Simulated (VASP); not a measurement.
# Settings for Ni₁₂O: nudged elastic band

Ni₁₂O, slab, 13 atoms in the cell. PBE with D3(BJ), nudged elastic band; PAW potentials Ni, O (PBE set). VASP 6.6.1.

Wanted: barrier within 0.02 eV.

Path: O hops from a hollow site to the next hollow site of Ni(100); Moving images: 1.

## Cutoff ENCUT (eV)

| Cutoff ENCUT (eV) | Barrier (eV) |
|---|---|
| 350 | 0.769 |
| 400 | 0.767 |
| 450 | 0.769 |
| 500 | 0.768 |
| 550 | 0.768 |
| 600 (reference) | 0.768 |

Chosen: 350, the loosest value from which every tighter one stays within half of the tolerance.

## All choices together

| Input | Barrier (eV) | Time (s) |
|---|---|---|
| chosen settings | 0.769 | 978 |
| reference settings throughout | 0.768 | 2903 |

The chosen settings stay within the tolerance of the reference run, but the reference itself isn't shown to be converged in: k mesh, SCF threshold EDIFF (eV).

## The input

INCAR.step1:
```
SYSTEM = Ni12O
PREC = Normal
ENCUT = 350
EDIFF = 1E-5
ISMEAR = 1
SIGMA = 0.1
LREAL = .False.
LASPH = .True.
NELM = 100
ALGO = Normal
LWAVE = .False.
LCHARG = .False.
ISPIN = 2
MAGMOM = 1 1 1 1 1 1 1 1 1 1 1 1 0
LMAXMIX = 4
GGA = PE
IVDW = 12
IBRION = 2
NSW = 100
ISIF = 2
EDIFFG = -0.02
POTIM = 0.5
KPAR = 4
```

INCAR.step3, as INCAR.step1 but for:
```
- IBRION = 2
- NSW = 100
- ISIF = 2
- EDIFFG = -0.02
- POTIM = 0.5
+ IBRION = 1
+ POTIM = 0.3
+ NSW = 200
+ EDIFFG = -0.05
+ SPRING = -5
+ IMAGES = 1
```

KPOINTS:
```
Automatic mesh
0
Gamma
  4 4 1
  0 0 0
```

00/POSCAR:
```
Ni12O
1.0
    4.9145984149      0.0000000000      0.0000000000
    0.0000000000      4.9145984149      0.0000000000
    0.0000000000      0.0000000000     18.6451458660
Ni O
12 1
Selective dynamics
Direct
    0.0000000000      0.0000000000      0.3217995742  F F F
    0.5000000000      0.0000000000      0.3217995742  F F F
    0.0000000000      0.5000000000      0.3217995742  F F F
    0.5000000000      0.5000000000      0.3217995742  F F F
    0.2500000000      0.2500000000      0.4100140076  T T T
    0.7500000000      0.2500000000      0.4137711405  T T T
    0.2500000000      0.7500000000      0.4137711405  T T T
    0.7500000000      0.7500000000      0.4169561276  T T T
    0.9992534604      0.9992534604      0.5094289900  T T T
    0.5007465396      0.9992534604      0.5094289900  T T T
    0.9992534604      0.5007465396      0.5094289900  T T T
    0.5007465396      0.5007465396      0.5094289900  T T T
    0.2500000000      0.2500000000      0.5550630073  T T T
```

01/POSCAR:
```
Ni12O
1.0
    4.9145984149      0.0000000000      0.0000000000
    0.0000000000      4.9145984149      0.0000000000
    0.0000000000      0.0000000000     18.6451458660
Ni O
12 1
Selective dynamics
Direct
    0.0000000000      0.0000000000      0.3217995742  F F F
    0.5000000000      0.0000000000      0.3217995742  F F F
    0.0000000000      0.5000000000      0.3217995742  F F F
    0.5000000000      0.5000000000      0.3217995742  F F F
    0.2494856908      0.2499654322      0.4116961917  T T T
    0.7501609591      0.2499651941      0.4117035899  T T T
    0.2449780808      0.7499921616      0.4137411559  T T T
    0.7546558568      0.7499927584      0.4137249933  T T T
    0.9950554469      1.0023346080      0.5099113396  T T T
    0.4997986749      0.9792440909      0.5035328956  T T T
    0.9950560269      0.4976647895      0.5099121351  T T T
    0.4997985984      0.5207661820      0.5035304521  T T T
    0.5000275963      0.2500654177      0.5707930519  T T T
```

02/POSCAR:
```
Ni12O
1.0
    4.9145984149      0.0000000000      0.0000000000
    0.0000000000      4.9145984149      0.0000000000
    0.0000000000      0.0000000000     18.6451458660
Ni O
12 1
Selective dynamics
Direct
    0.0000000000      0.0000000000      0.3217995742  F F F
    0.5000000000      0.0000000000      0.3217995742  F F F
    0.0000000000      0.5000000000      0.3217995742  F F F
    0.5000000000      0.5000000000      0.3217995742  F F F
    0.2500000000      0.2500000000      0.4137711564  T T T
    0.7500000000      0.2500000000      0.4100140709  T T T
    0.2500000000      0.7500000000      0.4169561494  T T T
    0.7500000000      0.7500000000      0.4137711564  T T T
    1.0007465172      0.9992534828      0.5094290482  T T T
    0.4992534828      0.9992534828      0.5094290482  T T T
    1.0007465172      0.5007465172      0.5094290482  T T T
    0.4992534828      0.5007465172      0.5094290482  T T T
    0.7500000000      0.2500000000      0.5550631555  T T T
```

POSCAR.step1:
```
Ni12O
1.0
    4.9145984149      0.0000000000      0.0000000000
    0.0000000000      4.9145984149      0.0000000000
    0.0000000000      0.0000000000     18.6451458660
Ni O
12 1
Selective dynamics
Direct
    0.0000000000      0.0000000000      0.3217995742  F F F
    0.5000000000      0.0000000000      0.3217995742  F F F
    0.0000000000      0.5000000000      0.3217995742  F F F
    0.5000000000      0.5000000000      0.3217995742  F F F
    0.2500000000      0.2500000000      0.4149912792  T T T
    0.7500000000      0.2500000000      0.4149912792  T T T
    0.2500000000      0.7500000000      0.4149912792  T T T
    0.7500000000      0.7500000000      0.4149912792  T T T
    0.0000000000      0.0000000000      0.5081829841  T T T
    0.5000000000      0.0000000000      0.5081829841  T T T
    0.0000000000      0.5000000000      0.5081829841  T T T
    0.5000000000      0.5000000000      0.5081829841  T T T
    0.2500000000      0.2500000000      0.5494088011  T T T
```

POSCAR.step2:
```
Ni12O
1.0
    4.9145984149      0.0000000000      0.0000000000
    0.0000000000      4.9145984149      0.0000000000
    0.0000000000      0.0000000000     18.6451458660
Ni O
12 1
Selective dynamics
Direct
    0.0000000000      0.0000000000      0.3217995742  F F F
    0.5000000000      0.0000000000      0.3217995742  F F F
    0.0000000000      0.5000000000      0.3217995742  F F F
    0.5000000000      0.5000000000      0.3217995742  F F F
    0.2500000000      0.2500000000      0.4149912792  T T T
    0.7500000000      0.2500000000      0.4149912792  T T T
    0.2500000000      0.7500000000      0.4149912792  T T T
    0.7500000000      0.7500000000      0.4149912792  T T T
    0.0000000000      0.0000000000      0.5081829841  T T T
    0.5000000000      0.0000000000      0.5081829841  T T T
    0.0000000000      0.5000000000      0.5081829841  T T T
    0.5000000000      0.5000000000      0.5081829841  T T T
   -0.2500000000      0.2500000000      0.5494088011  T T T
```

Commands (each step's output is kept before the next begins):
```
cat potpaw_PBE.64/Ni/POTCAR potpaw_PBE.64/O/POTCAR > POTCAR
cp INCAR.step1 INCAR
cp POSCAR.step1 POSCAR
mpirun -np 8 vasp_std > vasp.out
cp POSCAR.step2 POSCAR
mpirun -np 8 vasp_std > vasp.out
# 00 and 02 hold the relaxed ends; the images between are interpolated (pair-distance (IDPP))
cp INCAR.step3 INCAR
mpirun -np 8 vasp_std > vasp.out
```

Limits: the slab is thin and the surface cell small, so the value carries both errors; a single image in the middle can't show two humps with a dip between them, and says nothing of the springs.

The chosen input took VASP 6.6.1 978 s on 8 cores (Intel Xeon 6975P-C (Granite Rapids)), a shared host.
